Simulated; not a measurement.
A crystal relaxed with r2SCAN has space group P6_3mc (No. 186) and a = 3.191 Å, c = 5.295 Å.

```
atom  site       x       y       z
  Xx    2b  0.3333  0.6667  0.0004
   P    2b  0.3333  0.6667  0.3746
```

r2SCAN gives an indirect gap of 1.19 eV, from Γ to K; the least direct gap is 2.90 eV at Γ. With HSE06 the valence top lies at Γ and the conduction bottom at K, 1.70 eV higher; the smallest vertical gap, at Γ, is 3.62 eV. The PBE gap is indirect, 1.04 eV (Γ to K), below the direct gap of 2.75 eV at Γ. Meshes: r2SCAN 12×12×6, HSE06 6×6×4, PBE 12×12×6. r2SCAN's ε∞ is 8.5 along x and y, 9.0 along z.

Q: Which element is Xx?
A. B
B. In
C. Al
D. Ga

A: A. Xx is B: wurtzite BP. Around B lie 4 P at 1.96–1.98 Å; around P lie 4 B at 1.96–1.98 Å.

No spin polarisation and no zero-point or thermal motion; the cell was built from a prototype and may be hypothetical.

The meshes of the hybrids are coarse, so their gaps aren't converged to the digits shown.

Timing: 8 timed runs behind this (inputs of 4 atoms) took 1.8 to 35 s of wall time each (median 7.6 s), on 2 threads (processor not recorded). Of these: PBE band structure, 2.4 s; HSE06 single point, 24 s. The times give a sense of scale, and aren't a controlled comparison. The program was a development build.
